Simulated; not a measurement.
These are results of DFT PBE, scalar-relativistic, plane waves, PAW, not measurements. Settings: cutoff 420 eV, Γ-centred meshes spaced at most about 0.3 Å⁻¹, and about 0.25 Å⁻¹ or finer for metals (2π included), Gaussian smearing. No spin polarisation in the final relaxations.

Each of these unrelaxed guesses is relaxed in cell and atoms within its symmetry. A guess keeps its type if space group and coordination stay and the shape of the cell changes little (axis ratios within about 15 %, angles within 6°); the volume may change.

1. Si2I

```
CELL_PARAMETERS angstrom
0.00000 4.14455 4.14455
4.14455 0.00000 4.14455
4.14455 4.14455 0.00000
ATOMIC_POSITIONS crystal
Si 0.62500 0.62500 0.12500
Si 0.62500 0.12500 0.62500
Si 0.62500 0.62500 0.62500
Si 0.12500 0.62500 0.62500
I 0.25000 0.25000 0.25000
I 0.00000 0.00000 0.00000
```

2. TaTeH

```
CELL_PARAMETERS angstrom
3.93505 -4.08318 0.00000
3.93505 4.08318 0.00000
-3.93405 0.00000 4.00632
ATOMIC_POSITIONS crystal
Ta 0.89390 0.10610 0.75000
Ta 0.10610 0.89390 0.25000
Te 0.50000 0.50000 0.50000
Te 0.50000 0.50000 0.00000
H 0.50000 0.00000 0.00000
H 0.00000 0.50000 0.50000
```

Question: Which keep their type?

Answer: Guess 1 keeps its type. Symmetry leaves only the cell edge free in guess 1, so these can't change.

```tsv
guess	kept	start group	end group	V start (Å³/atom)	V end	b/a and c/a, end over start	nearest neighbours start	nearest neighbours end
1	yes	Fd-3m	Fd-3m	23.7	21.3	1.00, 1.00	I 16, Si 6	I 16, Si 6
2	no	C2/c	Imma	21.5	14.7	-	H 8, Ta 16, Te 6	H 2, Ta 2, Te 4
```

Neighbours count within 15 % of an atom's shortest distance; end groups are read at 0.02 Å (0.05 Å in metals).

Spin–orbit coupling, which can matter for I, Ta and Te, is left out. A magnetic state wasn't ruled out in cells without spin, among them Si2I Fd-3m. Cells relaxed within their symmetry can be saddle points.

Of two of the runs behind this (PBE cell relaxation; inputs of 6 atoms), the shorter took 10 s of wall time and the longer 4.2 min, on one thread of Arm Neoverse N1 or Intel Xeon 6975P-C (Granite Rapids). Launch command: `dft run input.yaml --threads 1 --pin off --max-ram 2560MiB --backend cpu --events-out ev --progress --plain --runs-dir out`. The hosts were shared, and the program was a development build.
